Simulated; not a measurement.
These are results of an electronic-structure code, DFT PBE, scalar-relativistic, plane waves, PAW, and for the lanthanide a 4f-in-core norm-conserving potential, not measurements. Cutoff 660 eV, Γ-centred meshes of about 0.25 Å⁻¹ or finer for metals and 0.3 Å⁻¹ for insulators (2π included), Gaussian smearing. No spin polarisation.

This relaxed Pr2B cell comes from a structure search over trial cells.

```cif
data_structure
_symmetry_space_group_name_H-M 'P-3m1'
_symmetry_Int_Tables_number 164
_cell_length_a 3.8607
_cell_length_b 3.8607
_cell_length_c 6.7234
_cell_angle_alpha 90.000
_cell_angle_beta 90.000
_cell_angle_gamma 120.000
_cell_volume 86.79
loop_
_atom_site_label
_atom_site_type_symbol
_atom_site_symmetry_multiplicity
_atom_site_Wyckoff_symbol
_atom_site_fract_x
_atom_site_fract_y
_atom_site_fract_z
_atom_site_occupancy
Pr1 Pr 2 d 0.33333 0.66667 0.22253 1
B1 B 1 a 0.00000 0.00000 0.00000 1
```

Task: Does it survive phonon and random-displacement tests?

Result: It is locally stable on this q mesh, but a lower structure lies near. The phonons on a 2×2×1 q mesh of the computed 3-atom cell show no imaginary mode. (Phonon run: 12×12×6 k mesh, Gaussian smearing of 0.10 eV.) With atoms moved at random and symmetry off, it falls by 20 meV/atom into C2/m (No. 12). Conventional cell: a = 5.939 Å, b = 4.198 Å, c = 6.885 Å, β = 102.0°. Around Pr lie 3 B at 2.64–2.74 Å, 5 Pr at 3.51–3.64 Å, 2 Pr at 3.97 Å, 1 B at 4.10 Å and 4 Pr at 4.20 Å; B is surrounded by 6 Pr at 2.64–2.74 Å.

```cif
data_structure
_symmetry_space_group_name_H-M 'P 1'
_symmetry_Int_Tables_number 1
_cell_length_a 3.6367
_cell_length_b 3.6367
_cell_length_c 6.8855
_cell_angle_alpha 99.788
_cell_angle_beta 99.788
_cell_angle_gamma 70.510
_cell_volume 83.96
loop_
_atom_site_label
_atom_site_type_symbol
_atom_site_fract_x
_atom_site_fract_y
_atom_site_fract_z
_atom_site_occupancy
Pr1 Pr 0.30544 0.30544 0.27005 1
Pr2 Pr 0.69456 0.69456 0.72995 1
B1 B 0.00000 0.00000 0.50000 1
```

Phonons of metals hang on the k mesh and the smearing.

The lanthanide is trivalent by construction, without f bands, f moments or other valences.

Wall times, where recorded: PBE cell relaxation (2 runs, 3 atoms), 66 s to 1.9 min each on one thread; PBE phonon run, 2.4 min on 3 threads. They ran on Intel Xeon Platinum 8488C (Sapphire Rapids). Launch command of the longest: `dft run input.yaml --threads 3 --pin off --max-ram 8448MiB --backend cpu --events-out ev --progress --plain --runs-dir out`. The times give a sense of scale, and aren't a controlled comparison. The hosts were shared, so the times are rough. The program was a development build.
